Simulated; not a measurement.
Space group Pmm2 (No. 25). a = 3.997 Å, b = 4.034 Å, c = 14.370 Å, α = 90.00°, β = 90.00°, γ = 90.00°
```csv
atom,site,symmetry,x,y,z
Al,1b,mm2,0.0000,0.5000,0.3179
Al,1c,mm2,0.5000,0.0000,0.1116
Al,1c,mm2,0.5000,0.0000,0.8649
Al,1b,mm2,0.0000,0.5000,0.8827
Al,1a,mm2,0.0000,0.0000,0.4452
Al,1c,mm2,0.5000,0.0000,0.5901
Al,1d,mm2,0.5000,0.5000,0.4563
Al,1b,mm2,0.0000,0.5000,0.5947
Al,1a,mm2,0.0000,0.0000,0.7301
Al,1d,mm2,0.5000,0.5000,0.7393
As,1d,mm2,0.5000,0.5000,0.2106
As,1a,mm2,0.0000,0.0000,0.0027
```

Equation of state of this Al5As structure (not necessarily the ground state), with shape and atoms relaxed at each volume where symmetry leaves them free. It has no gap at any of these volumes. Method: DFT PBE, scalar-relativistic, plane waves, PAW.

Cutoff 420 eV; k points 8×8×4 on the computed 12-atom cell (Γ-centred); Gaussian smearing, width 0.10 eV; no spin polarisation.

| V (Å³/atom) | E − E(largest V) (meV/atom) | P (GPa) |
| --- | --- | --- |
| 16.993 | 39.54 | 11.42 |
| 17.572 | 4.97 | 7.81 |
| 18.151 | -17.58 | 4.76 |
| 18.731 | -29.94 | 2.17 |
| 19.310 | -33.73 | -0.01 |
| 19.889 | -30.30 | -1.85 |
| 20.469 | -20.74 | -3.41 |
| 21.241 | 0.00 | -5.13 |

**Question.** Fit a third-order Birch–Murnaghan equation, E = E0 + (9V0B0/16)·[(x − 1)³B0' + (x − 1)²(6 − 4x)] with x = (V0/V)^(2/3), to E(V).

**Answer.** V0 = 19.31 Å³/atom, B0 = 67 GPa, B0' = 4.6.

The cell was found from a proposed guess, not taken from experiment.

Of two of the runs behind this (PBE cell relaxation; inputs of 12 atoms), the shorter needed 3.8 min of wall time and the longer 16 min, on one thread of Intel Xeon at 2.5 GHz (Skylake/Cascade Lake). Launch command: `dft run input.yaml --threads 1 --pin off --max-ram 2560MiB --backend cpu --events-out ev --progress --plain --runs-dir out`. The hosts were shared, so the times are rough. The program was a development build.
